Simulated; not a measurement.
Crystal: TiTe.

```xyz
2
Lattice="3.6311 0.0000 0.0000 0.0000 3.6311 0.0000 0.0000 0.0000 3.6311" Properties=species:S:1:pos:R:3 pbc="T T T"
Ti    0.0000    0.0000    0.0000
Te    1.8155    1.8155    1.8155
```

The cell comes from a database or a generator and needn't be the stable form of this composition.

Program: an electronic-structure code. Alike in all runs: potentials or basis built-in PAW; no spin polarisation; cell as given; k mesh 7 × 7 × 7; cutoff (eV) 420; smearing fermi-dirac 0.05 eV.

Problem. Order these runs on this cell by their pressure, lowest first.
A. level LDA+U; U Ti d U = 8 eV; points for each segment of the path 14; hubbard projectors ortho-atomic (the default); double counting fll (the default)
B. level LDA; points for each segment of the path 14
C. level PBE
D. level LDA+U; U Ti d U = 6 eV; points for each segment of the path 14; hubbard projectors ortho-atomic (the default); double counting fll (the default)
E. level LDA+U; U Ti d U = 2 eV; points for each segment of the path 14; hubbard projectors ortho-atomic (the default); double counting fll (the default)

Solution. B (-16.1 GPa), E (-14.3 GPa), C (-11.1 GPa), D (-8.5 GPa), A (-5.1 GPa).

Caveats: the PAW data sets come from PBE, with cores solved anew for the run's functional, which leaves a small shift of forces and pressure (some runs); U without spin polarisation on a metal has little footing (some runs); the U is typed as a test and isn't derived for this compound (some runs).

Not every run made on this cell is shown here.

Wall-clock times with 2 atoms in the input: PBE single point, 0.89 s on one thread of Intel Xeon at 2.3 GHz; LDA band structure, 2.3 s on 2 threads of Arm Neoverse V1; LDA+U band structure (3 runs), 2.5 to 2.6 s each on 2 threads of Arm Neoverse V1. Each time covers all that its run computed. The hosts were shared, so the times are rough. The program was a development build.
